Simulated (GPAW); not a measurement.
Crystal: SnO2.

```xyz
3
Lattice="3.0233 0.0000 0.0000 0.0000 4.9647 0.0000 0.0000 0.0000 5.9770" Properties=species:S:1:pos:R:3 pbc="T T T"
Sn    1.5116    2.4823    0.0000
O     0.0000    2.4823    4.6364
O     0.0000    2.4823    1.3405
```

The cell was built by a generator and needn't be a form met in nature.

```yaml
Program: GPAW 26.7.0
Task: relaxation of cell and atoms
Functional: RPBE
Dispersion: D3(BJ)
Potentials_or_basis: the program's PAW data sets (release 1.2.1) made for this functional
Cutoff: 800 eV
Basis: pw
k_mesh: 6 × 4 × 3
Occupations: fermi-dirac, width 0.05 eV
Spin: no spin polarisation
```

At the start: pressure -0.4 GPa; volume 29.90 Å³/atom.

Q: Where does the relaxation end?

A: Over 22 steps the energy falls by 18.2 meV/atom and the volume is 20.69 Å³/atom (-30.8 %); space group Pmmm (No. 47, to 0.05 Å).

Step by step:
| step | energy change (eV) | largest force (eV/Å) | pressure (GPa) | volume (Å³) |
| --- | --- | --- | --- | --- |
| 1 | 0.0000 | 0.0866 | -0.40 | 89.71 |
| 2 | -0.0013 | 0.0660 | -0.36 | 89.61 |
| 3 | -0.0040 | 0.0182 | -0.09 | 89.13 |
| 4 | -0.0040 | 0.0132 | -0.07 | 89.10 |
| 5 | -0.0042 | 0.0351 | 0.10 | 88.81 |
| 6 | -0.0043 | 0.0591 | 0.18 | 88.57 |
| 7 | -0.0051 | 0.1309 | 0.42 | 87.47 |
| 8 | -0.0065 | 0.2310 | 0.74 | 85.08 |
| 9 | -0.0100 | 0.3434 | 1.11 | 80.63 |
| 10 | -0.0151 | 0.4340 | 1.41 | 76.44 |
| 11 | -0.0229 | 0.4845 | 1.63 | 72.51 |
| 12 | -0.0264 | 0.5306 | 1.98 | 68.77 |
| 13 | -0.0319 | 0.4061 | 1.46 | 69.40 |
| 14 | -0.0399 | 0.0016 | -0.18 | 68.89 |
| 15 | -0.0406 | 0.0188 | -0.25 | 69.53 |
| 16 | -0.0406 | 0.0253 | -0.23 | 69.42 |
| 17 | -0.0412 | 0.0705 | -0.06 | 68.33 |
| 18 | -0.0424 | 0.1113 | 0.09 | 67.24 |
| 19 | -0.0466 | 0.2381 | 0.63 | 63.41 |
| 20 | -0.0500 | 0.2513 | 0.80 | 61.47 |
| 21 | -0.0540 | 0.0829 | 0.29 | 61.45 |
| 22 | -0.0547 | 0.0088 | -0.05 | 62.07 |

Final structure:
```yaml
crystal:
  lattice:
    - [2.99103, 0.00000, 0.00000]
    - [0.00000, 3.53615, 0.00000]
    - [0.00000, 0.00000, 5.86850]
  atoms:
    - { symbol: Sn, position: [0.50000, 0.50000, 0.00000] }
    - { symbol: O, position: [0.00000, 0.50000, 0.76972] }
    - { symbol: O, position: [0.00000, 0.50000, 0.23028] }
```

Caveat: the k mesh is coarse; the real-space grid changes only in steps as the cell moves; the volume moved by over 15 % at a fixed basis, so the end points are rough.

Timing: the RPBE+D3(BJ) cell relaxation behind this (3 atoms in its input) took 11 min on one thread of Arm Neoverse V2. The host was shared with other jobs.
